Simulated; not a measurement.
**Charge transition levels of Cl started on a F site in rocksalt LiF**

Supercell of 64 atoms (a = 8.015 Å, b = 8.015 Å, c = 8.015 Å, α = 90.00°, β = 90.00°, γ = 90.00°), the single k point (¼, ¼, ¼) without its symmetry partners, the program with PAW and plane waves, without spin–orbit coupling. Each charge state was relaxed with PBEsol; other functionals are single points on PBEsol atoms; where several starts ran, each row takes the lowest. The valence top and gap of the host come from its small cell on a dense mesh, with the band extrema sought between the mesh points, lined up by the mean potential. Energies hold the monopole and alignment terms (assumed dielectric constant 9.0) and put the Fermi level at the host's valence top.

PBEsol (host gap 9.05 eV):

| charge | energy less that of q = +1 (eV) | moment (μB) | nearest atoms to the placed atom or the middle of the vacant sites (Å) |
| --- | --- | --- | --- |
| +1 | 0.000 | 1.0 | Li 2.23, Li 2.24, Li 2.24, Li 2.24, Li 2.25, Li 2.25 |
| 0 | 0.543 | 0 (no spin) | Li 2.19, Li 2.19, Li 2.19, Li 2.19, Li 2.19, Li 2.19 |
| −1* | 10.527 | 1.0 | Li 2.19, Li 2.19, Li 2.19, Li 2.19, Li 2.19, Li 2.19 |

(1) Where do the PBEsol transition levels lie? A level (q/q′) is [E(q′) − E(q)]/(q − q′).

HSE06 (host gap 11.54 eV):

```
charge  energy less that of q = +1 (eV)  moment (μB)  nearest atoms to the placed atom or the middle of the vacant sites (Å)
    +1                            0.000          1.0                    Li 2.23, Li 2.24, Li 2.24, Li 2.24, Li 2.25, Li 2.25
     0                            1.466  0 (no spin)                    Li 2.19, Li 2.19, Li 2.19, Li 2.19, Li 2.19, Li 2.19
```

(2) Where do the HSE06 transition levels lie? A level (q/q′) is [E(q′) − E(q)]/(q − q′).

r²SCAN (host gap 10.20 eV):

```csv
charge,energy less that of q = +1 (eV),moment (μB),nearest atoms to the placed atom or the middle of the vacant sites (Å)
+1,0.000,1.0,"Li 2.23, Li 2.24, Li 2.24, Li 2.24, Li 2.25, Li 2.25"
0,0.685,0 (no spin),"Li 2.19, Li 2.19, Li 2.19, Li 2.19, Li 2.19, Li 2.19"
−1*,11.846,1.0,"Li 2.19, Li 2.19, Li 2.19, Li 2.19, Li 2.19, Li 2.19"
```

(3) Where do the r²SCAN transition levels lie? A level (q/q′) is [E(q′) − E(q)]/(q − q′).

(4) By HSE06 the formation energies against the elements at the valence top are 2.37 eV (q = +1), 3.83 eV (q = 0). Which of these states is stable with the Fermi level 8.65 eV above the valence top?

* the charge sits partly or wholly in a band of the host, so this cell can't place a level with this state, and a match or miss with it says little.

A level within a few tenths of an eV of an edge may be shallow, or near the edge only because that functional's gap is too small. A cell of this size at one k point can't place a shallow carrier.

Semilocal functionals tend to spread a hole or an electron that a hybrid traps, and a hybrid on PBEsol atoms lacks the distortion that traps it.

By PBEsol the host's top filled band at this k point lies 0.04 eV below the valence top and its lowest empty band 0.44 eV above the conduction edge. By r²SCAN the host's top filled band at this k point lies 0.04 eV below the valence top and its lowest empty band 0.45 eV above the conduction edge. A charge in those bands shifts the levels by as much, and the point-charge term doesn't apply to it.

A level outside the gap means that one of its two charge states isn't stable for a Fermi level in the gap, in this cell.

## Answers

(1) Among the charges computed, from the valence top: (+1/0) at 0.54 eV; (0/−1) at 9.98 eV (with a starred state), above the gap.

(2) Among the charges computed, from the valence top: (+1/0) at 1.47 eV.

(3) Among the charges computed, from the valence top: (+1/0) at 0.69 eV; (0/−1) at 11.16 eV (with a starred state), above the gap.

(4) E(q) + q·E_F gives 11.02 eV (q = +1), 3.83 eV (q = 0), so q = 0 (charges beyond the list could lie lower).

Chlorine on the fluorine site gives a (+1/0) level low in the gap with all three functionals, at 1.47 eV in HSE06. The substitution is isovalent, so the neutral state corresponds to Cl⁻ in place of F⁻. Chlorine is less electronegative and its 3p electrons are bound more weakly than F 2p, which lets the impurity offer a hole a state above the fluorine-derived valence band. The Li neighbours move out from 2.19 Å to 2.23–2.25 Å on ionisation, as expected when the anion they surround loses negative charge. The higher HSE06 level probably reflects a stronger lowering of the F 2p band edge than of the Cl state.

Of the two charges compared in HSE06, the neutral one is favoured over most of the gap, so chlorine acts as a possible hole trap rather than a source of free electrons. Its formation energy of 3.83 eV includes the cost of exchanging a strong Li–F bond for a weaker Li–Cl one relative to the elements, and so isn't a measure of solubility against LiCl.

Wall-clock times: PBEsol single point (6 runs), 0.3 to 11 s each on 7 to 8 threads, plus one NVIDIA GB300 GPU for 2 of the runs; r2SCAN single point (9 runs), 0.4 to 15 s each on 7 to 8 threads, plus one NVIDIA GB200 or GB300 GPU for 4 of the runs; PBEsol relaxation (3 runs, 64 atoms), 3.8 to 15 s each on 7 to 8 threads, plus one NVIDIA GB200 GPU for 2 of the runs; HSE06 single point (8 runs), 2.8 s to 2.1 min each on 7 to 8 threads, plus one NVIDIA GB200 or GB300 GPU for 3 of the runs. They ran on 7 to 8 threads of Arm Neoverse V2 (where recorded), plus one NVIDIA GB200 or GB300 GPU for 11 of the runs. This isn't a like-for-like benchmark. Some machines were shared, and the program was a development build.
